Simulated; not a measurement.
The computed numbers are results of PBE, scalar-relativistic (no spin polarisation) in a plane-wave PAW code at 420 eV, Γ-centred 10×10×10 mesh, 0.05 eV Gaussian smearing; PAW files: the program's generated set soft_2.

A crystal of composition XAs, relaxed at this level of theory, gives this pattern between 10° and 80°.

Cu Kα1 powder pattern (kinematic, no thermal factors).
| 2θ (°) | relative intensity |
| --- | --- |
| 24.81 | 8 |
| 26.12 | 53 |
| 36.34 | 100 |
| 46.09 | 33 |
| 50.90 | 8 |
| 53.04 | 7 |
| 53.74 | 8 |
| 58.09 | 12 |
| 60.06 | 24 |
| 71.08 | 18 |
| 73.44 | 6 |
| 77.17 | 5 |
| 78.89 | 22 |

Which lattice and cell does the pattern come from?

Hexagonal, space group P-6m2 (No. 187), a = 3.936 Å, b = 3.936 Å, c = 3.585 Å, α = 90.00°, β = 90.00°, γ = 120.00°. The line positions fix the lattice at most, not the space group, and lines under 1 % of the strongest aren't listed; this is the group of the computed cell.

The calculation on XAs, where X is one element, gave:

```json
{
  "Band gap": "zero (semimetal)",
  "Density of states at the Fermi level": "about 0.04 states/(eV·atom) (so small a value isn't resolved on this mesh)",
  "Bader charges": "X 1.63; As -1.63 e",
  "f electrons (orthogonalised atomic orbitals)": "X 13.99",
  "Formation energy from the elements (0 K, uncorrected)": "-1.12 eV/atom",
  "Bulk modulus (Birch–Murnaghan)": "73 GPa",
  "Pressure derivative B0′": "4.0"
}
```

Sites: X on 1a, As on 1f.

Which element is X?
A. Tm
B. Ta
C. Yb
D. Lu

D. X is Lu, so the compound is LuAs.

This is a trial structure: such lanthanide and actinide compounds mostly take the rock-salt structure.

For elements this heavy, spin–orbit coupling would shift levels and gaps; it isn't included here.

Wall times with 2 atoms in the input, where recorded: PBE fixed-volume relaxation (7 runs), 20 to 26 s each; PBE single point, 25 s. They ran on 2 threads of Arm Neoverse V2. Launch command: `dft run input.yaml --threads 2 --pin off --max-ram 2662MiB --backend cpu --events-out ev --progress --plain --runs-dir out`. The times give a sense of scale, and aren't a controlled comparison. The hosts were shared, and the program was a development build.
